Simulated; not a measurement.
# BaCeO3 in the perovskite structure

Computed with an electronic-structure code (plane waves, PAW, 420 eV cutoff): PBEsol, scalar-relativistic, no spin polarisation, Γ-centred 6×6×6 mesh; PAW files: the program's generated set soft_2.

```yaml
crystal:
  lattice:
    - [4.41426, 0.00000, 0.00000]
    - [0.00000, 4.41426, 0.00000]
    - [0.00000, 0.00000, 4.41426]
  atoms:
    - { symbol: Ba, position: [0.00000, 0.00000, 0.00000] }
    - { symbol: Ce, position: [0.50000, 0.50000, 0.50000] }
    - { symbol: O, position: [0.00000, 0.50000, 0.50000] }
    - { symbol: O, position: [0.50000, 0.50000, 0.00000] }
    - { symbol: O, position: [0.50000, 0.00000, 0.50000] }
```

The compound is reported in the structure type of the start. The ideal cubic cell shuts out tilts of the octahedra, which such structures often take.

(1) What is the high-frequency dielectric tensor ε∞ (density-functional perturbation theory, local fields included)?

(2) Give the Born effective charges (a third of the trace, site by site).

(3) List the optical modes at the zone centre without the LO–TO term, with degeneracy and infrared intensity.

(4) Where do the optical modes lie for q → 0 along (0.00, 0.00, 1.00), with the long-range field?

(5) Where do the optical modes lie for q → 0 along (0.00, 1.00, 0.00), with the long-range field?

(6) Sketch the imaginary part of the dielectric function for independent particles (no excitons, no local fields), averaged over directions.

Answers:

(1) 5.36 (isotropic)

(2) Ba 2.74; Ce 5.57; O -2.77 e.

(3) 
```tsv
ω (cm⁻¹)	degeneracy	IR intensity ((D/Å)²/u)
-79	3	27.69
65	3	0.00
166	3	18.06
451	3	107.35
```
Negative values stand for imaginary frequencies: the structure is unstable against them.

(4) -79 (×2), 65 (×3), 84, 166 (×2), 221, 451 (×2), 636 cm⁻¹.

(5) -79 (×2), 65 (×3), 84, 166 (×2), 221, 451 (×2), 636 cm⁻¹.

(6) On a grid of 0.25 eV up to 12 eV it peaks at 4.00 eV with ε2 = 8.4; the gap on the mesh is 2.35 eV, and the smallest direct one, where absorption can begin, 2.42 eV.
```csv
ħω (eV),ε2
0.00,0.00
0.50,0.00
1.00,0.00
1.50,0.00
2.00,0.00
2.50,0.01
3.00,1.46
3.50,3.32
4.00,8.38
4.50,2.79
5.00,3.03
5.50,3.16
6.00,4.92
6.50,7.45
7.00,5.52
7.50,3.63
8.00,3.82
8.50,3.27
9.00,3.49
9.50,2.79
10.00,2.21
10.50,2.61
11.00,2.40
11.50,2.14
12.00,1.87
```

An ε∞ of 5.36 means a refractive index of √ε∞ = 2.32 below the gap, far above the lattice modes.

The mean Born charge of Ce is 5.57 against a formal +4. It exceeds the formal charge because moving the ion changes its mixing with the anions' p states, and electrons flow along the bond.

No spin–orbit coupling, a notable omission for heavy elements.

The cubic structure is unstable against a polar, infrared-active triplet at -79 cm⁻¹, yet every mode polarised along q is real once the long-range field acts. This is the usual signature of a displacive polar instability: dipolar attraction outweighs short-range repulsion for transverse displacements, while the depolarising field stiffens the longitudinal ones. The soft mode's modest infrared intensity, beside that of the 451 cm⁻¹ mode, suggests that it is mainly a motion of Ba against oxygen. That would fit a Ba ion too small for the cage set by the large Ce⁴⁺, rather than off-centring of Ce.

The instability doesn't make BaCeO3 a ferroelectric. The known low-temperature phase is non-polar with tilted octahedra, and such tilts commonly suppress polar distortions by improving the A-site bonding. They belong to the zone boundary, so the zone-centre modes can't rank the two.

The absorption peak at 4.00 eV probably comes from O 2p to empty, narrow Ce 4f states, with the broader Ce 5d states contributing at higher energy.

Wall time of the runs: PBEsol single point (5 atoms), 8.2 s; PBEsol phonon run, 29 s. They ran on 4 threads of Intel Xeon Platinum 8488C (Sapphire Rapids). Launch command: `dft run input.yaml --threads 4 --pin off --max-ram 8192MiB --backend cpu --events-out ev --progress --plain --runs-dir out`. Each time covers all that its run computed. The hosts were shared, so the times are rough. The program was a development build.
